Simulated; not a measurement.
## What a trial cell of Ti₂Cd relaxes into

The calculation used DFT PBE, scalar-relativistic, plane waves, PAW.

Ti₂Cd was placed on the CaCl2 structure type (Pnnm, No. 58), with Cd in place of Ca, Ti in place of Cl, at a guessed volume.

Input of the last, converged step (default PAW datasets):

```yaml
crystal:
  lattice:
    - [-1.4116795238, 2.3351039465, 4.3996521997]
    - [1.4116795238, -2.3351039465, 4.3996521997]
    - [1.4116795238, 2.3351039465, -4.3996521997]
  atoms:
    - { symbol: Ti, position: [0.7017097069, 0.2017097069, 0.5] }
    - { symbol: Ti, position: [0.2982902931, 0.7982902931, 0.5] }
    - { symbol: Cd, position: [0.0, 0.0, 0.0] }
basis:
  ecutwfc: 420
kpoints:
  mp_grid: { grid: [18, 18, 18] }
hamiltonian:
  xc: pbe
scf:
  occupations: { method: gaussian, width: 0.1 }
output:
  forces: true
  stress: true
  eigenvalues: true
relax:
  adjacent_minimum: "off"
  f_tol: 0.01
  max_steps: 80
  cell: { stress_tol: 0.05 }
```

Launched as:

```bash
dft run input.yaml --threads 1 --pin off --max-ram 2560MiB --backend cpu --events-out ev --progress --plain --runs-dir out
```

It took 7.6 min on 1 thread of Arm Neoverse N1, with other jobs on the host, peak memory 1.2 GiB.

The program printed at the end:

```
SCF converged after 6 iterations
Free energy (F): -13253.022402 eV
Harris-Foulkes:  -13253.022402 eV  (|F-HF|=0.00e0)
Internal energy: -13253.004076 eV  (E = F + TS)
E sigma→0 (E₀):  -13253.013239 eV
Entropy (-TS):   -0.018326 eV (-6.109 meV/atom)
Fermi energy:    13.265401 eV
--- Per-component energies (eV) ---
  E_band       = -732.851791
  E_kinetic    = 1049.216594
  E_local      = -4936.390293  (includes V_loc(G=0)·N_el)
  E_nonlocal   = 49.173575
  E_hartree    = 2224.848641
  E_xc         = -372.045912
  E_vxc        = -466.083650  (∫ρ·V_xc dr)
  E_paw        = -6176.394073  (= ΣΔE_a)
  E_vpaw       = -878.465538  (= ΣTr[D̂ρ^β])
  E_aug_tail   = 0.000262  (compensation charges beyond the density's cutoff)
  E_ewald      = -5091.412871
  E_smearing   = -0.018326  (= −TS)
  E_closure    = 0.000000  (closes the sum)
  Σ components = -13253.022402   (vs F -13253.022402, Δ=0.00e0)
--- Forces (eV/Å), atoms counted from 1 ---
  atom   1  Ti     0.00000000     0.00000000     0.00227263
  atom   2  Ti     0.00000000     0.00000000    -0.00227263
  atom   3  Cd     0.00000000     0.00000000     0.00000000
  max |Σ_I F_I| component: 6.31e-30 eV/Å
--- Stress (GPa, compression-positive) ---
       -0.009817       0.000000       0.000000
        0.000000       0.042330       0.000000
        0.000000       0.000000      -0.023865
  P = ⅓ Tr σ = 0.0029 GPa (0.029 kbar)
--- Relaxed structure (3 steps of the walk, 3 accepted, 1 SCFs on fresh bases) ---
  F+E_penalty+E_count = -13253.02240206 eV   max|allowed force component| = 2.273e-3 eV/Å   (the final SCF, on the basis selected at the relaxed cell)
  cell:  # Å, volume = 58.0825 Å³
    - [-1.405796, 2.340279, 4.413625]
    - [1.405796, -2.340279, 4.413625]
    - [1.405796, 2.340279, -4.413625]
  atoms:
    - { symbol: Ti, position: [0.700586, 0.200586, 0.500000] }
    - { symbol: Ti, position: [0.299414, 0.799414, 0.500000] }
    - { symbol: Cd, position: [0.000000, 0.000000, 0.000000] }
```

Total energies depend on the potentials used, so only differences within one code and one set of settings carry meaning.

The result has space group Immm (No. 71). Ti is coordinated by 6 Ti at 2.81–2.87 Å and 4 Cd at 2.93–2.99 Å; Cd has 2 Cd at 2.81 Å and 8 Ti at 2.93–2.99 Å.

Against the elements it lies at 0.26 eV/atom. The zero of energy is the elements' standard structures at the same level; no fitted shifts are applied.

The k mesh leaves about 4 meV/atom of noise in metals.

A structure relaxed within its symmetry needn't be a true minimum.